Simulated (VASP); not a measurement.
Write the native input for VASP 6.6.1 that does the following.

- Task: band structure
- Functional: TB-mBJ
- Potentials or basis: VASP PAW PBE potentials, release 64 (Hg, S)
- Cutoff: 520 eV
- k mesh: 8 × 8 × 8
- Occupations: fermi-dirac, width 0.05 eV
- Spin: no spin polarisation
- Further INCAR settings: ALGO = Normal; EDIFF = 1e-07; NBANDS = 16

HgS:

```
CELL_PARAMETERS angstrom
3.84237 0.00000 0.00000
-1.92118 3.32759 0.00000
0.00000 0.00000 3.49178
ATOMIC_POSITIONS crystal
Hg 0.00000 0.00000 0.00000
S 0.33333 0.66667 0.50000
```

The cell was built by a generator and needn't be a form met in nature.

The input as run:

POSCAR

```
HgS
1.0
    3.8423700000      0.0000000000      0.0000000000
   -1.9211800000      3.3275900000      0.0000000000
    0.0000000000      0.0000000000      3.4917800000
Hg S
1 1
Direct
    0.0000000000      0.0000000000      0.0000000000
    0.3333300000      0.6666700000      0.5000000000
```

INCAR.step1

```
SYSTEM = HgS
ALGO = Normal
EDIFF = 1E-5
ENCUT = 520
GGA = PE
ISIF = 2
ISMEAR = -1
LASPH = .TRUE.
LCHARG = .FALSE.
LREAL = .FALSE.
LWAVE = .TRUE.
NBANDS = 16
NELM = 80
PREC = Accurate
SIGMA = 0.05
```

INCAR.step2

```
SYSTEM = HgS
ALGO = Normal
EDIFF = 1E-7
ENCUT = 520
ISIF = 2
ISMEAR = -1
ISTART = 1
LASPH = .TRUE.
LCHARG = .FALSE.
LREAL = .FALSE.
LWAVE = .FALSE.
METAGGA = MBJ
NBANDS = 16
NELM = 80
PREC = Accurate
SIGMA = 0.05
```

KPOINTS

```
k-points
0
G
  8 8 8
  0 0 0
```

KPOINTS_OPT

```
path GMKGALHA,LM,KH
20
line-mode
reciprocal
 0.0000000000  0.0000000000  0.0000000000  G
 0.5000000000  0.0000000000  0.0000000000  M

 0.5000000000  0.0000000000  0.0000000000  M
 0.3333333333  0.3333333333  0.0000000000  K

 0.3333333333  0.3333333333  0.0000000000  K
 0.0000000000  0.0000000000  0.0000000000  G

 0.0000000000  0.0000000000  0.0000000000  G
 0.0000000000  0.0000000000  0.5000000000  A

 0.0000000000  0.0000000000  0.5000000000  A
 0.5000000000  0.0000000000  0.5000000000  L

 0.5000000000  0.0000000000  0.5000000000  L
 0.3333333333  0.3333333333  0.5000000000  H

 0.3333333333  0.3333333333  0.5000000000  H
 0.0000000000  0.0000000000  0.5000000000  A

 0.5000000000  0.0000000000  0.5000000000  L
 0.5000000000  0.0000000000  0.0000000000  M

 0.3333333333  0.3333333333  0.0000000000  K
 0.3333333333  0.3333333333  0.5000000000  H
```

Potentials or basis: VASP PAW PBE potentials, release 64 (Hg, S).

The run is started by

```bash
$ cat potpaw_PBE.64/Hg/POTCAR potpaw_PBE.64/S/POTCAR > POTCAR
$ cp INCAR.step1 INCAR
$ mpirun -np 1 vasp_std > vasp.out
$ cp INCAR.step2 INCAR
$ mpirun -np 1 vasp_std > vasp.out
```

Results of the run:

The band gap along the path is none (metal or under the smearing width).

Caveat: spin-orbit coupling is left out, which moves the levels of the heavy elements.

Run time: 8 min on 1 thread of Intel(R) Xeon(R) Platinum 8488C (Sapphire Rapids), with other jobs on the host, peak memory 0.27 GiB.
